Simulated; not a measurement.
All numbers below come from an electronic-structure code, DFT PBE, scalar-relativistic, plane waves, PAW. All cells share a 420 eV cutoff and Γ-centred k meshes spaced at most about 0.3 Å⁻¹ (about 0.25 or finer for metals, 2π included). No spin polarisation.

All energies are static (0 K, no zero-point motion).

Question: Which of these relaxed structures of Cd4TeO3 is the lowest in energy?
A.

```
Cd Te O
1.0
     3.82761    0.00000    0.00000
    -1.91380    3.31480    0.00000
     0.00000    0.00000   12.93254
Cd Te O
4 1 3
Direct
  0.33333 0.66667 0.46021
  0.33333 0.66667 0.88321
  0.00000 0.00000 0.66925
  0.00000 0.00000 0.25160
  0.00000 0.00000 0.01783
  0.33333 0.66667 0.28522
  0.33333 0.66667 0.71601
  0.00000 0.00000 0.49668
```

B.

```
Cd Te O
1.0
     3.30512    0.00000    0.00000
     0.00000    6.11336    0.00000
     0.00000    0.00000    7.73487
Cd Te O
4 1 3
Cartesian
  0.0000 1.5394 0.8787
  1.6526 1.5288 3.7181
  0.0000 4.5740 0.8787
  1.6526 4.5846 3.7181
  1.6526 0.0000 6.3960
  0.0000 0.0000 2.6184
  0.0000 3.0567 3.8784
  1.6526 3.0567 1.1182
```

C.

```
Cd Te O
1.0
     5.48316    0.00000    0.00000
     0.00000    5.48316    0.00000
     0.00000    0.00000    5.48316
Cd Te O
4 1 3
Direct
  0.71457 0.71457 0.28543
  0.28543 0.71457 0.71457
  0.28543 0.28543 0.28543
  0.71457 0.28543 0.71457
  0.00000 0.00000 0.00000
  0.50000 0.00000 0.50000
  0.00000 0.50000 0.50000
  0.50000 0.50000 0.00000
```

D.

```
Cd Te O
1.0
     3.08542    0.00000    0.00000
     0.00000    3.20056    0.00000
     0.00000    0.00000   14.20836
Cd Te O
4 1 3
Direct
  0.50000 0.50000 0.29184
  0.50000 0.50000 0.70816
  0.50000 0.00000 0.09667
  0.50000 0.00000 0.90333
  0.50000 0.50000 0.50000
  0.00000 0.00000 0.22344
  0.00000 0.00000 0.77656
  0.00000 0.50000 0.00000
```

Answer: A. The next of these, C, lies 27 meV/atom higher. Forms: A P3m1; C P-43m; B Pmm2; D Pmmm. Counting O or Te atoms around Cd (for each partner element, those within 1.25 times its shortest distance or 1.15 times the sum of covalent radii, where it is the nearest in units of that sum or under 1.3; a plus sign parts groups by distance over the sum of covalent radii; a slash parts the counts of unlike sites): A has Cd 4; C has Cd 1+3; B has Cd 5; D has Cd 5/6. All come from invented guesses. The lowest form computed isn't among them: it has space group I-42m (No. 121), 20.2 Å³/atom and lies 25 meV/atom below the best shown.

The k mesh leaves some 4 meV/atom of noise in the energy of each metallic cell. These runs have no spin–orbit coupling, which can matter for Te. Cells relaxed within their symmetry can be saddle points. Some types were kept out of the candidates beforehand, so the set may lack a known form.
